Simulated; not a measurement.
Trial structure of InGa2N3, not yet relaxed:

```
In Ga N
1.0
     3.53190    0.00000    0.00000
    -1.76595    3.05871    0.00000
     0.00000    0.00000    8.65135
In Ga N
1 2 3
Direct
  0.00000 0.00000 0.50000
  0.33333 0.66667 0.16667
  0.66667 0.33333 0.83333
  0.00000 0.00000 0.00000
  0.66667 0.33333 0.33333
  0.33333 0.66667 0.66667
```

Theory: DFT PBE, scalar-relativistic, plane waves, PAW. Cutoff 420 eV; k points 6×6×2 on the computed 6-atom cell (Γ-centred); Gaussian smearing, width 0.10 eV; no spin polarisation.

The zero of energy is the elements' standard structures at the same level (N₂ as a molecule); no fitted shifts are applied.

Problem. What does a single point on this coarse mesh give?

Solution. The pressure is -26.6 GPa (the mean over three directions, positive in compression), the largest force is 0.49 eV/Å, and the energy is +0.78 eV/atom against the elements. The shortest distance is 2.50 Å.

Problem. Is it a good guess?

Solution. A rough one: relaxing gains about 0.60 eV/atom in 10 ionic steps and ends at +0.189 eV/atom on the finer mesh. The symmetry stays P-3m1 (No. 164). The volume per atom shrinks by 30.5 %, from 15.6 to 10.8 Å³. The shortest distance goes from 2.50 Å (Ga–N and In–N) to 2.16 Å (Ga–N). Conventional cell: a = 3.123 Å, c = 7.686 Å. In has 6 N at 2.31 Å; Ga is surrounded by 6 N at 2.16–2.18 Å; N on a site of symmetry -3m has 6 Ga at 2.18 Å; 1 more site not described.

The last run used a 12×12×6 mesh (in the run's order of axes) for its 6-atom cell and Gaussian smearing of 0.02 eV. The relaxation can't lower the symmetry of the start, and the grade says only how near the guess is to its own end. A structure relaxed within its symmetry needn't be a true minimum.

Wall-clock times with 6 atoms in the input, where recorded: PBE single point (2 runs), 1.9 to 7.4 s each; PBE cell relaxation (2 runs), 15 to 25 s each. They ran on one thread of Intel Xeon Platinum 8488C (Sapphire Rapids). Launch command: `dft run input.yaml --threads 1 --pin off --max-ram 2560MiB --backend cpu --events-out ev --progress --plain --runs-dir out`. Each time covers all that its run computed. The hosts were shared, so the times are rough. The program was a development build.
